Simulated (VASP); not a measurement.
A run of VASP 6.6.1 is set up as follows.

Contents of POSCAR:

```
LaAs
1.0
    0.0000000000      3.0959480000      3.0959480000
    3.0959480000      0.0000000000      3.0959480000
    3.0959480000      3.0959480000      0.0000000000
La As
1 1
Direct
    0.0000000000      0.0000000000      0.0000000000
    0.5000000000      0.5000000000      0.5000000000
```

Contents of INCAR.step1:

```
SYSTEM = LaAs
PREC = Accurate
ENCUT = 520
ISMEAR = -1
SIGMA = 0.1
LREAL = .FALSE.
LASPH = .TRUE.
NELM = 60
NBANDS = 15
GGA = PE
ALGO = Normal
EDIFF = 1E-4
LWAVE = .TRUE.
LCHARG = .FALSE.
```

The input INCAR.step2:

```
SYSTEM = LaAs
PREC = Accurate
ENCUT = 520
EDIFF = 1E-7
ISMEAR = -1
SIGMA = 0.1
LREAL = .FALSE.
LASPH = .TRUE.
NELM = 60
ALGO = Normal
ISIF = 2
LWAVE = .FALSE.
LCHARG = .FALSE.
METAGGA = R2SCAN
LMIXTAU = .TRUE.
NBANDS = 15
ISTART = 1
```

Contents of KPOINTS:

```
Automatic mesh
0
G
  9 9 9
  0 0 0
```

Potentials or basis: VASP PAW PBE potentials, release 64 (La, As).

Run with:

```console
$ cat potpaw_PBE.64/La/POTCAR potpaw_PBE.64/As/POTCAR > POTCAR
$ cp INCAR.step1 INCAR
$ mpirun -np 1 vasp_std > vasp.out
$ cp INCAR.step2 INCAR
$ mpirun -np 1 vasp_std > vasp.out
```

Question: Estimate the band gap on the k mesh.

Answer: 0.10 eV, indirect (least direct gap 0.45 eV).

Question: Predict the pressure.

Answer: 0.2 GPa.

Caveat: the PAW data sets were made with another functional, which shifts forces and pressure a little; spin-orbit coupling is left out, which moves the levels of the heavy elements; an odd mesh through Γ misses points on the zone boundary, where band edges often lie.

Run time: the r2SCAN single point behind this (2 atoms in its input) took 2.9 min on one MPI rank of AMD EPYC 9R45 (Zen 5). The host was shared with other jobs, which can slow a run.
